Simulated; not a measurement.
# SnS: short molecular dynamics of a 16-atom cell, part 2 of 2

How do the atoms of SnS (rocksalt) move when started on their sites? Runs: PBE, 20 steps of 1.5 fs under a Langevin thermostat at 800 K; PBEsol, 20 steps of 2 fs under a Langevin thermostat at 1700 K. The cell is a 2×2×2 supercell of the structure relaxed with r2SCAN.

Plane waves. Earlier steps stand in the parts before.

## (9) Snapshots as a file

Positions (Å) and forces (eV/Å):

```xyz
16
Lattice="0.000 5.807 5.807 5.807 0.000 5.807 5.807 5.807 0.000" Properties=species:S:1:pos:R:3:forces:R:3 pbc="T T T" time_fs=6.0 T=1283 dE=0.0575
Sn   -0.021   -0.010    0.013    0.028    0.041   -0.079
S     2.978    2.900    2.885   -0.311   -0.020    0.099
Sn    2.899    2.890    0.000   -0.053    0.035   -0.039
S     5.871    5.784    2.885   -0.018    0.113    0.086
Sn    2.902    0.019    2.923    0.031   -0.085   -0.056
S     5.804    2.927    5.770   -0.118   -0.067    0.188
Sn    5.827    2.912    2.911    0.024   -0.050    0.035
S     8.702    5.764    5.796    0.044    0.052    0.009
Sn    0.033    2.898    2.932   -0.079    0.078   -0.076
S     2.913    5.772    5.804   -0.028   -0.017   -0.019
Sn    2.886    5.804    2.889   -0.030    0.056    0.036
S     5.723    8.707    5.853    0.259    0.043   -0.235
Sn    2.892    2.920    5.795    0.069    0.011    0.068
S     5.885    5.824    8.729   -0.091   -0.148   -0.056
Sn    5.793    5.810    5.767   -0.007   -0.063    0.113
S     8.662    8.698    8.723    0.280    0.021   -0.072
16
Lattice="0.000 5.807 5.807 5.807 0.000 5.807 5.807 5.807 0.000" Properties=species:S:1:pos:R:3:forces:R:3 pbc="T T T" time_fs=14.0 T=1477 dE=0.2991
Sn   -0.035   -0.025    0.032    0.028    0.017   -0.177
S     3.084    2.892    2.869   -0.733   -0.007    0.181
Sn    2.877    2.862    0.011   -0.049    0.075   -0.117
S     5.955    5.784    2.830   -0.105    0.199    0.283
Sn    2.895    0.054    2.942    0.113   -0.228   -0.110
S     5.774    2.971    5.700   -0.208   -0.172    0.450
Sn    5.853    2.915    2.925    0.076   -0.067   -0.009
S     8.702    5.712    5.759    0.060    0.153    0.053
Sn    0.080    2.907    2.951   -0.175    0.110   -0.040
S     2.925    5.750    5.781   -0.036   -0.067   -0.051
Sn    2.863    5.800    2.868    0.053    0.153    0.096
S     5.616    8.697    5.906    0.544    0.133   -0.542
Sn    2.910    2.926    5.779    0.087    0.037    0.134
S     5.978    5.850    8.755   -0.262   -0.283   -0.194
Sn    5.781    5.819    5.725   -0.017   -0.080    0.188
S     8.607    8.685    8.732    0.624    0.024   -0.145
16
Lattice="0.000 5.807 5.807 5.807 0.000 5.807 5.807 5.807 0.000" Properties=species:S:1:pos:R:3:forces:R:3 pbc="T T T" time_fs=20.0 T=1349 dE=0.5807
Sn   -0.039   -0.044    0.050    0.018   -0.021   -0.250
S     3.147    2.881    2.856   -1.014    0.021    0.211
Sn    2.866    2.837    0.009   -0.096    0.099   -0.158
S     6.028    5.799    2.793   -0.246    0.213    0.435
Sn    2.893    0.070    2.957    0.207   -0.321   -0.158
S     5.755    3.025    5.639   -0.254   -0.298    0.629
Sn    5.863    2.914    2.939    0.163   -0.054   -0.098
S     8.690    5.670    5.721    0.056    0.234    0.112
Sn    0.123    2.918    2.954   -0.225    0.087    0.024
S     2.912    5.738    5.760   -0.013   -0.121   -0.090
Sn    2.830    5.795    2.849    0.300    0.222    0.138
S     5.547    8.681    5.921    0.748    0.264   -0.691
Sn    2.925    2.928    5.766    0.079    0.054    0.165
S     6.045    5.869    8.784   -0.521   -0.334   -0.302
Sn    5.767    5.823    5.697   -0.001   -0.075    0.193
S     8.573    8.674    8.722    0.799    0.030   -0.161
16
Lattice="0.000 5.807 5.807 5.807 0.000 5.807 5.807 5.807 0.000" Properties=species:S:1:pos:R:3:forces:R:3 pbc="T T T" time_fs=26.0 T=1130 dE=0.8747
Sn   -0.048   -0.059    0.066   -0.009   -0.093   -0.278
S     3.197    2.883    2.855   -1.225    0.025    0.220
Sn    2.848    2.812   -0.009   -0.113    0.136   -0.175
S     6.109    5.805    2.783   -0.505    0.221    0.501
Sn    2.900    0.075    2.970    0.378   -0.389   -0.188
S     5.736    3.076    5.583   -0.268   -0.389    0.813
Sn    5.870    2.916    2.955    0.275   -0.046   -0.275
S     8.691    5.636    5.689    0.035    0.280    0.156
Sn    0.173    2.935    2.954   -0.277    0.051    0.109
S     2.910    5.719    5.730    0.011   -0.138   -0.096
Sn    2.796    5.785    2.838    0.665    0.271    0.141
S     5.486    8.688    5.921    0.928    0.336   -0.764
Sn    2.940    2.934    5.747    0.046    0.053    0.170
S     6.092    5.873    8.815   -0.819   -0.340   -0.355
Sn    5.755    5.820    5.674    0.017   -0.013    0.172
S     8.561    8.670    8.720    0.860    0.033   -0.152
16
Lattice="0.000 5.807 5.807 5.807 0.000 5.807 5.807 5.807 0.000" Properties=species:S:1:pos:R:3:forces:R:3 pbc="T T T" time_fs=34.0 T=1072 dE=1.2658
Sn   -0.066   -0.079    0.092   -0.069   -0.179   -0.336
S     3.236    2.904    2.855   -1.388    0.028    0.184
Sn    2.825    2.780   -0.050   -0.109    0.196   -0.165
S     6.216    5.797    2.781   -1.087    0.284    0.485
Sn    2.904    0.071    2.976    0.822   -0.430   -0.196
S     5.724    3.113    5.501   -0.267   -0.446    1.173
Sn    5.869    2.917    2.965    0.441   -0.087   -0.639
S     8.682    5.600    5.647    0.068    0.308    0.239
Sn    0.224    2.960    2.941   -0.336    0.007    0.222
S     2.926    5.692    5.685   -0.025   -0.116   -0.078
Sn    2.752    5.773    2.821    1.101    0.296    0.100
S     5.425    8.695    5.903    1.117    0.388   -0.806
Sn    2.967    2.945    5.728   -0.042    0.009    0.140
S     6.118    5.893    8.850   -1.110   -0.366   -0.378
Sn    5.734    5.804    5.640    0.072    0.126    0.177
S     8.575    8.697    8.709    0.811   -0.020   -0.124
16
Lattice="0.000 5.807 5.807 5.807 0.000 5.807 5.807 5.807 0.000" Properties=species:S:1:pos:R:3:forces:R:3 pbc="T T T" time_fs=40.0 T=1149 dE=1.5500
Sn   -0.080   -0.091    0.119   -0.118   -0.208   -0.431
S     3.269    2.920    2.859   -1.522    0.043    0.097
Sn    2.813    2.758   -0.076   -0.085    0.261   -0.157
S     6.294    5.809    2.786   -1.760    0.319    0.428
Sn    2.904    0.056    2.983    1.404   -0.430   -0.193
S     5.706    3.132    5.444   -0.181   -0.438    1.483
Sn    5.866    2.918    2.973    0.596   -0.170   -0.980
S     8.651    5.595    5.618    0.164    0.218    0.341
Sn    0.266    2.972    2.934   -0.388    0.004    0.294
S     2.943    5.650    5.642   -0.119    0.063   -0.042
Sn    2.736    5.765    2.807    1.071    0.307    0.082
S     5.405    8.709    5.859    1.146    0.400   -0.769
Sn    2.978    2.969    5.718   -0.112   -0.123    0.125
S     6.107    5.924    8.887   -0.975   -0.384   -0.415
Sn    5.726    5.794    5.615    0.124    0.211    0.219
S     8.591    8.729    8.696    0.755   -0.072   -0.080
```

## (10) What came out

This closing draws on all 2 parts.

```
                                    quantity                                    value
                               run 1: length                       20 steps of 1.5 fs
     run 1: temperature, first and last step                            750 and 531 K
             run 1: temperature, second half            mean 569 K, from 491 to 644 K
        run 1: potential energy, second half  +16 meV/atom from this run's first step
run 1: mean square displacement, second half                     S 0.014, Sn 0.008 Å²
                               run 2: length                         20 steps of 2 fs
     run 2: temperature, first and last step                          1594 and 1149 K
             run 2: temperature, second half         mean 1176 K, from 1072 to 1349 K
        run 2: potential energy, second half  +67 meV/atom from this run's first step
run 2: mean square displacement, second half                     S 0.085, Sn 0.020 Å²
```

**Reading.** Run 1: Against a set 800 K the second half averages 569 K with a spread of 48 K (in equilibrium 16 atoms would scatter by about 163 K, over a far longer run); 16 meV/atom has gone into potential energy, and a thermostat that acts over some 100 fs has not made it up in 30 fs. No atom gets farther than 0.27 Å from its start, with the drift of the whole removed, against a typical distance of 2.9 Å between sites at the start. Run 2: Against a set 1700 K the second half averages 1176 K, going from 1349 to 1149 K over that half; 67 meV/atom has gone into potential energy, and a thermostat that acts over some 100 fs has not made it up in 40 fs. The farthest move is 0.48 Å, against a mean nearest distance of 2.9 Å at the start: no atom has changed site so far. A run of 40 fs with 16 atoms shows the motion but fixes no equilibrium value.

Wall time of the runs with 16 atoms in the input: PBE dynamics run, 2.2 min; PBEsol dynamics run, 2.6 min. They ran on 4 threads of Intel Xeon at 2.5 GHz (Skylake/Cascade Lake). Launch command: `dft run input.yaml --threads 4 --pin off --max-ram 3686MiB --backend cpu --events-out ev --progress --plain --runs-dir out`. Each time covers all that its run computed. The hosts were shared, so the times are rough. The program was a development build.
